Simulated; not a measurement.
The system is GePd.

```
Ge Pd
1.0
     3.17167    0.00000    0.00000
     0.00000    3.17167    0.00000
     0.00000    0.00000    3.17167
Ge Pd
1 1
Direct
  0.00000 0.00000 0.00000
  0.50000 0.50000 0.50000
```

The cell was built by a generator and needn't be a form met in nature.

| Item | Value |
| --- | --- |
| Program | unnamed code |
| Task | relaxation of cell and atoms |
| Functional | PBE0 |
| Potentials or basis | built-in PAW |
| Cutoff | 420 eV (not typed: the program's choice for these potentials) |
| k mesh | 4 × 4 × 4 |
| Occupations | fermi-dirac, width 0.05 eV |
| Spin | no spin polarisation |

At the start: volume 15.95 Å³/atom.

Question: Where does the relaxation end?

Answer: It ends after 5 steps and the volume is 15.10 Å³/atom (-5.3 %); space group Pm-3m (No. 221, to 0.05 Å).

Step by step:
```csv
step,energy change (eV),largest force (eV/Å),volume (Å³)
1,0.0000,0.0000,31.91
2,-0.0177,0.0000,28.97
3,-0.0429,0.0000,30.35
4,-0.0434,0.0000,30.21
5,-0.0413,0.0000,30.21
```

Final structure:
```
CELL_PARAMETERS angstrom
3.11435 0.00000 0.00000
0.00000 3.11435 0.00000
0.00000 0.00000 3.11435
ATOMIC_POSITIONS crystal
Ge 0.00000 0.00000 0.00000
Pd 0.50000 0.50000 0.50000
```

Caveat: the k mesh is coarse (spacing up to 0.50 Å⁻¹), so the values aren't converged, least of all with exact exchange; the plane-wave basis is chosen anew once the cell has moved, so the energies of steps on either side of that aren't comparable; the PAW data sets come from PBE, with cores solved anew for the run's functional, which leaves a small shift of forces and pressure.

Cost: the PBE0 cell relaxation behind this (2 atoms in its input) took 54 s of wall time on one NVIDIA H100 GPU, with 2 threads of AMD EPYC 7R13 (Zen 3). The host was shared with other jobs. The program was a development build.
